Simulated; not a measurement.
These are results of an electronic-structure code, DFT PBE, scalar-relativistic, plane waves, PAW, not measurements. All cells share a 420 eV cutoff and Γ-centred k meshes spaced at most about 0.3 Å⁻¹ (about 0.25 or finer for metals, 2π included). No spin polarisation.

Temperature and zero-point effects are left out.

Task: Order these relaxed structures of Te₂I₃ by energy, lowest first, with the energy over the lowest of them.
A.

```xyz
5
Lattice="4.0405 2.3328 4.8471 -4.0405 2.3328 4.8471 0.0000 -4.6655 4.8471" Properties=species:S:1:pos:R:3 pbc="T T T"
Te    0.0000    0.0000    4.8163
Te    0.0000    0.0000    9.7250
I    -1.9205    2.3328    4.8471
I    -1.0600   -2.8296    4.8471
I     2.9805    0.4968    4.8471
```

B.

```xyz
5
Lattice="5.0826 0.0000 0.0000 0.0000 5.0826 0.0000 0.0000 0.0000 8.4853" Properties=species:S:1:pos:R:3 pbc="T T T"
Te    2.5413    0.0000    8.0249
Te    0.0000    2.5413    8.0249
I     2.5413    0.0000    5.3464
I     0.0000    2.5413    5.3464
I     2.5413    2.5413    2.2409
```

Result: B (0 meV/atom), A (169 meV/atom). Forms: B P4mm; A R32. Counting I atoms around Te (those within 1.25 times the shortest such distance or 1.15 times the sum of covalent radii): B has Te 1; A has Te 3. Both come from invented guesses. The lowest form computed isn't among them: it has space group R-3m (No. 166), 43.4 Å³/atom and lies 85 meV/atom below the best shown. Even the lowest of the cells shown lies +0.14 eV/atom against the elements.

No dispersion correction is applied, so the spacing and binding between layers, chains or molecules are poorly described (P4mm, R32), and this can change margins and order among such cells. These runs have no spin–orbit coupling, which can matter for I and Te. In P4mm, R32 an odd number of electrons in the primitive cell allows no gap without spin; a larger cell or a magnetic state could open one. Cells relaxed within their symmetry can be saddle points. Some types were kept out of the candidates beforehand, so the set may lack a known form.
